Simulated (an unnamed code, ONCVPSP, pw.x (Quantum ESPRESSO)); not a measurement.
**From atom to crystal: ONCV potential for gold (Au)**

ONCVPSP 4.0.1.1 (patched build) input, shortened (lines: element, Z, core and valence counts, functional; n l f; lmax; l rc ep ncon nbas qcut; lloc lpopt rc5 dvloc0; l nproj debl; icmod fcfact rcfact), PBE, scalar-relativistic:

```
  Au 79.00   10    4        4      upf
    1    0    2.00
    2    0    2.00
    2    1    6.00
    3    0    2.00
    3    1    6.00
    3    2   10.00
    4    0    2.00
    4    1    6.00
    4    2   10.00
    4    3   14.00
    5    0    2.00
    5    1    6.00
    5    2    9.00
    6    0    2.00
    2
    0    1.70    0.00    4    8    5.60
    1    1.55    0.00    5    8   10.50
    2    2.15    0.00    4    9    8.80
    4    2    1.10    6.00
    0    2    3.60
    1    2    0.55
    2    3    0.50
    3    5.25    1.60
```

In the p channel the program set the typed energies aside and used -2.298, 0.250 Ha.

Atomic tests: cutoffs needed: 39 Ha and 46 Ha (the cutoffs (Ha) at which the residual kinetic energy of the hardest occupied pseudo-wave falls to 1 and 0.1 mHa per electron); ghost test: no bound ghost flagged; no localised positive-energy state flagged; largest excitation error: -40 meV (all-electron minus pseudo) for 5s2 5p6 5d10 6s0, out of 4 test configurations.

Crystal test: sc Au in pw.x 7.5, no spin, 12³ k-points, Fermi–Dirac smearing 0.01 Ry, cutoffs 110/440 Ry. The reference is all-electron LAPW (unnamed code) with the same functional, mesh and smearing; V0 and B0 come from Birch–Murnaghan fits to the pressures at five volumes. Errors are pseudo minus all-electron; Δ is the rms difference of the E(V) curves that follow from these fits, minima aligned, over ±6 % about the mean V0. Mesh and smearing are coarse, so the numbers serve the comparison and aren't converged zero-temperature values; the lattice is a test structure that the element need not adopt.

```json
{"V (Å³/atom)": "19.753", "P all-electron (GPa)": "5.83", "P pseudo (GPa)": "5.12"}
{"V (Å³/atom)": "20.273", "P all-electron (GPa)": "2.51", "P pseudo (GPa)": "1.85"}
{"V (Å³/atom)": "20.793", "P all-electron (GPa)": "-0.30", "P pseudo (GPa)": "-0.90"}
{"V (Å³/atom)": "21.313", "P all-electron (GPa)": "-2.67", "P pseudo (GPa)": "-3.22"}
{"V (Å³/atom)": "21.833", "P all-electron (GPa)": "-4.67", "P pseudo (GPa)": "-5.18"}
```

All-electron: a0 = 2.747 Å (V0 = 20.73 Å³/atom), B0 = 104.8 GPa.

Pseudopotential: mean pressure error (GPa): -0.60; a0 (Å): 2.742; a0 error (%): -0.19; B0 error (%): +1.4; Δ (meV/atom): 2.8.

**Question.** At the middle volume, how do free energy and pressure move when the wave cutoff is lowered (ecutrho kept at four times it)?

**Answer.**

```json
{"cutoff (Ry)": "50", "shift of F (meV/atom)": "+4632.6", "shift of P (GPa)": "-102.37"}
{"cutoff (Ry)": "66", "shift of F (meV/atom)": "+879.4", "shift of P (GPa)": "-35.70"}
{"cutoff (Ry)": "88", "shift of F (meV/atom)": "+33.4", "shift of P (GPa)": "-2.66"}
```

The run at the middle volume (84 k-points, 10 iterations) took about 42 s on one core of a shared host (Neoverse-V2, 96 threads, 742 GiB, load 58).
